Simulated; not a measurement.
This Be3ZnSe4 structure is the end of a relaxation. The cell was found from a structure generator's guess, not taken from experiment.

The calculation used DFT PBE, scalar-relativistic, plane waves, PAW. Cutoff 420 eV, Γ-centred mesh, Gaussian smearing, no spin polarisation.

```
Be Zn Se
1.0
     3.75544    0.00000    0.00000
     0.00000    3.76364    5.33772
     0.00000   -3.76364    5.33772
Be Zn Se
3 1 4
Direct
  0.00000 0.50039 0.99917
  0.50000 0.50040 0.50040
  0.00000 0.99917 0.50039
  0.50000 0.00147 0.00147
  0.50000 0.39435 0.86840
  0.00000 0.86089 0.86089
  0.00000 0.37494 0.37494
  0.50000 0.86840 0.39435
```

Energies over the elements count from the elements' standard structures at the same level, with no fitted energy shifts.

(1) What space group does it have?

(2) What is its formation energy per atom?

(3) Is it a metal?

Results:

(1) Amm2 (No. 38), with Be and Zn ordered on zinc blende sites. Conventional cell: a = 3.755 Å, b = 7.527 Å, c = 10.675 Å. Be on a site of symmetry m is surrounded by 4 Se at 2.22–2.31 Å; around Be on a site of symmetry mm2 lie 4 Se at 2.27–2.31 Å; Zn is surrounded by 4 Se at 2.40–2.42 Å; around Se on a site of symmetry m lie 3 Be at 2.27 Å and 1 Zn at 2.42 Å; 2 more sites not described.

(2) −0.742 eV/atom. A negative formation energy is needed for stability but isn't enough: competing phases decide.

(3) No, the gap on the 8×6×6 mesh is 2.48 eV.

The last run used an 8×6×6 mesh (in the run's order of axes) for its 8-atom cell and Gaussian smearing of 0.02 eV. Kohn–Sham gaps at this level usually fall short of measured ones. The reference form of Se is held partly by dispersion forces, which this level lacks. Symmetry constrained the relaxation, so the result can be a saddle point.

Wall times with 8 atoms in the input, where recorded: PBE single point, 6.8 s; PBE cell relaxation (3 runs), 35 to 53 s each. They ran on one thread of Intel Xeon 6975P-C (Granite Rapids). Launch command: `dft run input.yaml --threads 1 --pin off --max-ram 2560MiB --backend cpu --events-out ev --progress --plain --runs-dir out`. The times give a sense of scale, and aren't a controlled comparison. The hosts were shared, and the program was a development build.
